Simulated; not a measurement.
These are results of DFT PBE, scalar-relativistic, plane waves, PAW, and for the lanthanide a 4f-in-core norm-conserving potential, not measurements. All cells share a 690 eV cutoff and Γ-centred k meshes spaced at most about 0.3 Å⁻¹ (about 0.25 or finer for metals, 2π included). No spin polarisation in the final relaxations.

These are static total energies at zero pressure. All come from trial cells, and lower structures may exist.

Question: Which of these relaxed structures of YHo is the lowest in energy?
A.

Space group P4/mmm (No. 123). a = 3.543 Å, b = 3.543 Å, c = 5.010 Å, α = 90.00°, β = 90.00°, γ = 90.00°
```
atom  site  symmetry       x       y       z
   Y    1a     4/mmm  0.0000  0.0000  0.0000
  Ho    1d     4/mmm  0.5000  0.5000  0.5000
```

B.

Space group P4_2/mmc (No. 131). a = 3.345 Å, b = 3.345 Å, c = 11.804 Å, α = 90.00°, β = 90.00°, γ = 90.00°
```
atom  site  symmetry       x       y       z
   Y    2e      -4m2  0.0000  0.0000  0.7500
  Ho    2c      mmm. 0.0000  0.5000  0.0000
```

C.

Space group Pm-3m (No. 221). a = 4.004 Å, b = 4.004 Å, c = 4.004 Å, α = 90.00°, β = 90.00°, γ = 90.00°
| atom | site | symmetry | x | y | z |
| --- | --- | --- | --- | --- | --- |
| Y | 1a | m-3m | 0.0000 | 0.0000 | 0.0000 |
| Ho | 1b | m-3m | 0.5000 | 0.5000 | 0.5000 |

D.

Space group Fm-3m (No. 225). a = 6.483 Å, b = 6.483 Å, c = 6.483 Å, α = 90.00°, β = 90.00°, γ = 90.00°
```
atom  site  symmetry       x       y       z
   Y    4b      m-3m  0.5000  0.0000  0.0000
  Ho    4a      m-3m  0.0000  0.0000  0.0000
```

Answer: A. It has the CuAu (L1_0) type, space group P4/mmm (No. 123); the next, C, with the caesium chloride type, space group Pm-3m (No. 221), lies 111 meV/atom higher. Counting all near atoms (those within 1.25 times the shortest distance at each site; a plus sign parts nearer from farther groups), the lowest has Y 12, Ho 12 and the next has Y 8+6, Ho 8+6.

Cells relaxed within their symmetry can be saddle points. Some types were kept out of the candidates beforehand, so the set may lack a known form.

The lanthanide is trivalent by construction, without f bands, f moments or other valences.

Time and hardware: 4 of the runs behind this (PBE cell relaxation; inputs of 2 to 4 atoms) took 98 s to 6.7 min of wall time each, on one thread of Intel Xeon at 2.5 GHz (Skylake/Cascade Lake). Launch command: `dft run input.yaml --threads 1 --pin off --max-ram 2560MiB --backend cpu --events-out ev --progress --plain --runs-dir out`. The hosts were shared, so the times are rough. The program was a development build.
